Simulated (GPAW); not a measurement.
The system is CuO.

```xyz
4
Lattice="3.4221 0.0000 0.0000 0.0000 3.4221 0.0000 0.0000 0.0000 4.2605" Properties=species:S:1:pos:R:3 pbc="T T T"
Cu    0.0000    1.7110    0.0000
Cu    1.7110    0.0000    2.1302
O     0.0000    0.0000    1.0651
O     0.0000    0.0000    3.1953
```

Measurements of this composition are mostly on another form, of space group No. 15.

Base run:

```yaml
Program: GPAW 26.7.0
Functional: r2SCAN
Potentials_or_basis: GPAW PAW data sets (gpaw-data 1.2.1)
Cutoff: 800 eV
Basis: pw
k_mesh: 6 × 6 × 5
Occupations: fermi-dirac, width 0.05 eV
Spin: no spin polarisation
Hubbard_terms: Cu d U = 4 eV
```

Its results: band gap on the k mesh none (metal or under the smearing width); pressure -5.9 GPa.

**Question.** The run is repeated on the same cell with these changes: hubbard terms from Cu d U = 4 eV to Cu d U = 1 eV. What comes out?

**Answer.** Band gap on the k mesh none (metal or under the smearing width); pressure -6.3 GPa.

Caveats: with this Cu data set, volumes or pressures lay over 1.5 % or 2 GPa off other programs in two to four cells of ten; the PAW data sets were made with another functional, which shifts forces and pressure a little; the run has no spin polarisation; U without spin polarisation on a metal has little footing.

Not every run made on this cell is shown here.
